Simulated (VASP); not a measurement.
# AlP in VASP: a series of runs

The runs below take AlP through single point, molecular dynamics, with PBE.

All numbers are computed with VASP 6.6.1; they aren't measurements. Logs are shortened: lines on timing, memory, paths and dates and some standing lists are left out, and cuts for length are marked.

### 1 The structure

The cell holds a slab with vacuum, 8 atoms: a = 3.844 Å, b = 3.843 Å, c = 23.131 Å, α = 90.00°, β = 90.00°, γ = 60.01°.

The cell was built by a generator and needn't be a form met in nature.

### 2 Single point, PBE

INCAR

```
SYSTEM = AlP
PREC = Accurate ; ENCUT = 520
EDIFF = 1E-7 ; ISMEAR = 0
SIGMA = 0.1 ; LREAL = .FALSE.
LASPH = .TRUE. ; NELM = 100
ALGO = Fast ; ISIF = 2
LWAVE = .FALSE. ; LCHARG = .TRUE.
GGA = PE ; LELF = .TRUE.
LVHAR = .TRUE. ; NBANDS = 26
```

KPOINTS

```
Automatic mesh
0
G
  4 4 1
  0 0 0
```

POSCAR

```
AlP
1.0
    3.8435940000      0.0000000000      0.0000000000
    1.9207430000      3.3286180000      0.0000000000
    0.0000000000      0.0000000000     23.1306830000
Al P
4 4
Direct
    0.1293664457      0.1163960539      0.0446901200
    0.4970650345      0.4472742141      0.1863255832
    0.7449357271      0.8048601552      0.3290562583
    0.1409185730      0.1313367890      0.4564359816
    0.4519509787      0.4306504982      0.0831768781
    0.8344640279      0.7634150269      0.2235768395
    0.0827852815      0.1402972645      0.3587347594
    0.3683250029      0.4972087515      0.4981607331
```

Potentials or basis: VASP PAW PBE potentials, release 64 (Al, P).

The run is started by

```
cat potpaw_PBE.64/Al/POTCAR potpaw_PBE.64/P/POTCAR > POTCAR
mpirun -np 1 vasp_std > vasp.out
```

OUTCAR:

```text
SYSTEM = AlP
   PREC = Accurate
   ENCUT = 520
   EDIFF = 1E-7
   ISMEAR = 0
   LREAL = .FALSE.
   LASPH = .TRUE.
   NELM = 100
   ISIF = 2
   GGA = PE

 ion  position               nearest neighbor table
   1  0.129  0.116  0.045-   5 2.30   5 2.43   5 2.45
   2  0.497  0.447  0.186-   6 2.34   6 2.37   5 2.40   6 2.43
   3  0.745  0.805  0.329-   7 2.31   7 2.32   7 2.34   6 2.46
   4  0.141  0.131  0.456-   8 2.21   7 2.27   8 2.35   8 2.75
   5  0.452  0.431  0.083-   1 2.30   2 2.40   1 2.43   1 2.45
   6  0.834  0.763  0.224-   2 2.34   2 2.37   2 2.43   3 2.46
   7  0.083  0.140  0.359-   4 2.27   3 2.31   3 2.32   3 2.34
   8  0.368  0.497  0.498-   4 2.21   4 2.35   4 2.75

  LATTYP: Found a simple monoclinic cell.
 ALAT       =     3.8430393521
 B/A-ratio  =     6.0188514560
 C/A-ratio  =     1.0001443253
 COS(beta)  =    -0.4997979006

  Lattice vectors:

 A1 = (   1.9207430000,   3.3286180000,   0.0000000000)
 A2 = (   0.0000000000,   0.0000000000, -23.1306830000)
 A3 = (  -3.8435940000,   0.0000000000,   0.0000000000)

Analysis of symmetry for initial positions (statically):
=====================================================================
 Subroutine PRICEL returns:
 Original cell was already a primitive cell.

 Routine SETGRP: Setting up the symmetry group for a
 simple monoclinic supercell.

 Subroutine GETGRP returns: Found  1 space group operations
 (whereof  1 operations were pure point group operations)
 out of a pool of  4 trial point group operations.

The static configuration has the point symmetry C_1 .

Analysis of symmetry for dynamics (positions and initial velocities):
=====================================================================
 Subroutine PRICEL returns:
 Original cell was already a primitive cell.

 Routine SETGRP: Setting up the symmetry group for a
 simple monoclinic supercell.

 Subroutine GETGRP returns: Found  1 space group operations
 (whereof  1 operations were pure point group operations)
 out of a pool of  4 trial point group operations.

The dynamic configuration has the point symmetry C_1 .

 Subroutine INISYM returns: Found  1 space group operations
 (whereof  1 operations are pure point group operations),
 and found     1 'primitive' translations

----------------------------------------------------------------------------------------

                                     Primitive cell

  volume of cell :     295.9306

  direct lattice vectors                    reciprocal lattice vectors
     3.843594000  0.000000000  0.000000000     0.260173161 -0.150130107  0.000000000
     1.920743000  3.328618000  0.000000000     0.000000000  0.300424981  0.000000000
     0.000000000  0.000000000 23.130683000     0.000000000  0.000000000  0.043232619

  length of vectors
     3.843594000  3.843039352 23.130683000     0.300381629  0.300424981  0.043232619

  position of ions in fractional coordinates (direct lattice)
     0.129366446  0.116396054  0.044690120
     0.497065034  0.447274214  0.186325583
     0.744935727  0.804860155  0.329056258
     0.140918573  0.131336789  0.456435982
     0.451950979  0.430650498  0.083176878
     0.834464028  0.763415027  0.223576839
     0.082785282  0.140297264  0.358734759
     0.368325003  0.497208751  0.498160733

  ion indices of the primitive-cell ions
   primitive index   ion index
                 1           1
                 2           2
                 3           3
                 4           4
                 5           5
                 6           6
                 7           7
                 8           8

----------------------------------------------------------------------------------------

 KPOINTS: Automatic mesh

Automatic generation of k-mesh.
 Grid dimensions read from file:
 generate k-points for:    4    4    1

 Generating k-lattice:

  Cartesian coordinates                     Fractional coordinates (reciprocal lattice)
     0.065043290 -0.037532527  0.000000000     0.250000000 -0.000000000  0.000000000
     0.000000000  0.075106245  0.000000000     0.000000000  0.250000000  0.000000000
     0.000000000  0.000000000  0.043232619     0.000000000  0.000000000  1.000000000

  Length of vectors
     0.075095407  0.075106245  0.043232619

  Shift w.r.t. Gamma in fractional coordinates (k-lattice)
     0.000000000  0.000000000  0.000000000

 Subroutine IBZKPT returns following result:
 ===========================================

 Found     10 irreducible k-points:

 Following reciprocal coordinates:
            Coordinates               Weight
  0.000000  0.000000  0.000000      1.000000
  0.250000  0.000000  0.000000      2.000000
  0.500000  0.000000  0.000000      1.000000
  0.000000  0.250000  0.000000      2.000000
  0.250000  0.250000  0.000000      2.000000
  0.500000  0.250000  0.000000      2.000000
 -0.250000  0.250000  0.000000      2.000000
  0.000000  0.500000  0.000000      1.000000
  0.250000  0.500000  0.000000      2.000000
  0.500000  0.500000  0.000000      1.000000
   k-points           NKPTS =     10   k-points in BZ     NKDIM =     10   number of bands    NBANDS=     26
   number of dos      NEDOS =    301   number of ions     NIONS =      8
   total plane-waves  NPLWV = 162000
   dimension x,y,z NGX =    30 NGY =   30 NGZ =  180
   dimension x,y,z NGXF=    60 NGYF=   60 NGZF=  360
   ions per type =               4   4
   NGX,Y,Z   is equivalent  to a cutoff of  12.98, 12.98, 12.94 a.u.
   NGXF,Y,Z  is equivalent  to a cutoff of  25.95, 25.96, 25.87 a.u.
 SYSTEM =  AlP
   PREC   = accura    normal or accurate (medium, high low for compatibility)
   ISTART =      0    job   : 0-new  1-cont  2-samecut
   ICHARG =      2    charge: 1-file 2-atom 10-const
   ISPIN  =      1    spin polarized calculation?
   LNONCOLLINEAR =      F non collinear calculations
   LSORBIT =      F    spin-orbit coupling
   LASPH  =      T    aspherical Exc in radial PAW
   ENCUT  =  520.0 eV  38.22 Ry    6.18 a.u.   7.15  7.15 43.01*2*pi/ulx,y,z
   NELM   =    100;   NELMIN=  2; NELMDL= -5     # of ELM steps
   EDIFF  = 0.1E-06   stopping-criterion for ELM
   LREAL  =      F    real-space projection
   EDIFFG = 0.1E-05   stopping-criterion for IOM
   NSW    =      0    number of steps for IOM
   IBRION =     -1    ionic relax: 0-MD 1-quasi-New 2-CG
   NFREE  =      0    steps in history (QN), initial steepest desc. (CG)
   ISIF   =      2    stress and relaxation
   ISYM   =      2    0-nonsym 1-usesym 2-fastsym
   POTIM  = 0.5000    time-step for ionic-motion
   TEBEG  =    0.0;   TEEND  =   0.0 temperature during run
   PSTRESS=    0.0 pullay stress
   NELECT =      32.0000    total number of electrons
   NUPDOWN=      -1.0000    fix difference up-down
   EMIN   =  10.00;   EMAX   =-10.00  energy-range for DOS
   EFERMI =   0.00;   METHOD = LEGACY
   ISMEAR =     0;   SIGMA  =   0.10  broadening in eV -4-tet -1-fermi 0-gaus
   EFERMI_NEDOS =   21; number of points for ismear=-14 and -15
   IALGO  =     68    algorithm
   IMIX   =      4    mixing-type and parameters
     AMIX     =   0.40;   BMIX     =  1.00
     AMIX_MAG =   1.60;   BMIX_MAG =  1.00
  volume/ion in A,a.u.               =      36.99       249.63
  Fermi-wavevector in a.u.,A,eV,Ry     =   0.779941  1.473874  8.276523  0.608307
  Thomas-Fermi vector in A             =   1.883149
   LORBIT       =      0    0 simple, 1 ext, 2 COOP (PROOUT), +10 PAW based schemes
   GGA     = PE    functional components
   LHFCALC =     F    Hartree Fock is set to
   AEXX    =    0.0000 exact exchange contribution
   IVDW    =     0    specifies the selected vdW correction
   LEPSILON=     F    determine dielectric tensor
   LRPA    =     F    only Hartree local field effects (RPA)
 non-spin polarized calculation
 RMM-DIIS sequential band-by-band and
 Gauss-broadening in eV      SIGMA  =   0.10
  energy-cutoff  :      520.00
  volume of cell :      295.93
 maximum number of plane-waves:      8012
 NGX is ok and might be reduce to    30
   NGX = 15   NGY = 15   NGZ = 87

 number of electron      31.9999998 magnetization

 Free energy of the ion-electron system (eV)
  ---------------------------------------------------
  ext. energy  EPLUGINS =         0.00000000
  ---------------------------------------------------
  free energy    TOTEN  =       -37.92404924 eV

  energy without entropy =      -37.87902901  energy(sigma->0) =      -37.90153913

 E-fermi :   0.7316     XC(G=0):  -5.7530

 val. band max:        0.6366424606   @ k =   0.5000   0.5000   0.0000
 cond. band min:       0.7329189473   @ k =   0.0000   0.2500   0.0000
 fundamental gap:      0.0962764866
 Fermi energy:         0.7315501657

 k-point     1 :       0.0000    0.0000    0.0000
  band No.  band energies     occupation
      1     -11.5473      2.00000
      2     -11.1870      2.00000
      3     -10.3984      2.00000
      4      -9.3053      2.00000
      5      -5.2977      2.00000
      6      -4.0391      2.00000
[... 18 lines left out ...]
     25       4.8008      0.00000
     26       5.4912      0.00000

 k-point     2 :       0.2500    0.0000    0.0000
  band No.  band energies     occupation
      1     -10.9809      2.00000
      2     -10.6392      2.00000
      3      -9.9065      2.00000
      4      -8.8234      2.00000
      5      -4.9572      2.00000
      6      -4.1294      2.00000
[... 18 lines left out ...]
     25       5.8024      0.00000
     26       6.1405      0.00000

 k-point     3 :       0.5000    0.0000    0.0000
  band No.  band energies     occupation
      1     -10.0942      2.00000
      2      -9.8063      2.00000
      3      -9.3246      2.00000
      4      -8.2026      2.00000
      5      -5.6086      2.00000
      6      -5.4446      2.00000
[... 166 lines left out ...]
 k-point     9 :       0.2500    0.5000    0.0000
  band No.  band energies     occupation
      1     -10.1471      2.00000
      2      -9.7978      2.00000
      3      -9.3426      2.00000
      4      -8.0695      2.00000
      5      -5.2289      2.00000
      6      -4.9947      2.00000
[... 18 lines left out ...]
     25       5.7539      0.00000
     26       6.2115      0.00000

 k-point    10 :       0.5000    0.5000    0.0000
  band No.  band energies     occupation
      1     -10.0739      2.00000
      2      -9.7448      2.00000
      3      -9.3427      2.00000
      4      -8.0421      2.00000
      5      -5.8000      2.00000
      6      -5.2723      2.00000
[... 18 lines left out ...]
     25       5.1227      0.00000
     26       5.5451      0.00000

------------------------ aborting loop because EDIFF is reached ----------------------------------------

  FORCE on cell =-STRESS in cart. coord.  units (eV):
  Direction    XX          YY          ZZ          XY          YZ          ZX
  --------------------------------------------------------------------------------------
  -------------------------------------------------------------------------------------
  Total        2.1382741      1.4572899      2.6605414      2.7210525      0.7710985      2.4308583
  in kB       11.5766800      7.8898115     14.4042512     14.7318599      4.1747507     13.1607400
  external PRESSURE =      11.2902475 kB  Pullay stress =       0.0000000 kB

 VOLUME and BASIS-vectors are now :
 -----------------------------------------------------------------------------
  energy-cutoff  :      520.00
  volume of cell :      295.93
      direct lattice vectors                 reciprocal lattice vectors
     3.843594000  0.000000000  0.000000000     0.260173161 -0.150130107  0.000000000
     1.920743000  3.328618000  0.000000000     0.000000000  0.300424981  0.000000000
     0.000000000  0.000000000 23.130683000     0.000000000  0.000000000  0.043232619

 POSITION                                       TOTAL-FORCE (eV/Angst)
 -----------------------------------------------------------------------------------
      0.72080      0.38744      1.03371        -0.729805     -0.536397      0.771964
      2.76962      1.48880      4.30984        -0.182397     -0.503192      0.645349
      4.40916      2.67907      7.61130         0.443163     -0.021841     -0.744697
      0.79390      0.43717     10.55768        -1.321153     -0.420652      0.903805
      2.56428      1.43347      1.92394         0.781997      0.558402     -0.919924
      4.67366      2.54112      5.17149        -0.046274      0.589610     -0.328125
      0.58767      0.46700      8.29778        -0.350586     -0.039687     -0.789438
      2.37070      1.65502     11.52280         1.405053      0.373758      0.461065
 -----------------------------------------------------------------------------------
    total drift:                               -0.000032     -0.000179     -0.000990

  FREE ENERGIE OF THE ION-ELECTRON SYSTEM (eV)
  ---------------------------------------------------
  free  energy   TOTEN  =       -37.9240492440 eV

  energy  without entropy=      -37.8790290107  energy(sigma->0) =      -37.90153913
```

Wall time 4.6 min (1 thread of Intel Xeon Platinum 8375C at 2.90GHz (Ice Lake), shared host); peak memory 0.41 GiB.

What came out:

```
Free energy            : -37.9240 eV
Largest force          : 1.655 eV/Å
Band gap on the k mesh : none (metal or under the smearing width)
```

Forces on the atoms (eV/Å):
```
Al  -0.730 -0.536  0.772
Al  -0.182 -0.503  0.645
Al   0.443 -0.022 -0.745
Al  -1.321 -0.421  0.904
P    0.782  0.558 -0.920
P   -0.046  0.590 -0.328
P   -0.351 -0.040 -0.789
P    1.405  0.374  0.461
```

Levels at points of the mesh, in eV from the Fermi level:
```tsv
k point	band 13	band 14	band 15	band 16	band 17	band 18	band 19	band 20
(0.00, 0.00, 0.00)	-0.79	-0.71	-0.32	0.12	0.91	2.07	2.41	2.88
(0.50, 0.00, 0.00)	-2.38	-1.87	-1.16	-0.39	0.03	1.06	1.59	1.99
(0.00, 0.50, 0.00)	-2.42	-1.95	-0.61	-0.39	0.00	1.07	1.60	2.07
(0.50, 0.50, 0.00)	-2.34	-1.82	-0.55	-0.44	-0.09	1.21	1.68	2.08
```

Caveat: the k mesh is coarse (spacing up to 0.47 Å⁻¹), so the values aren't converged.

(Continued in part 2 of 2.)
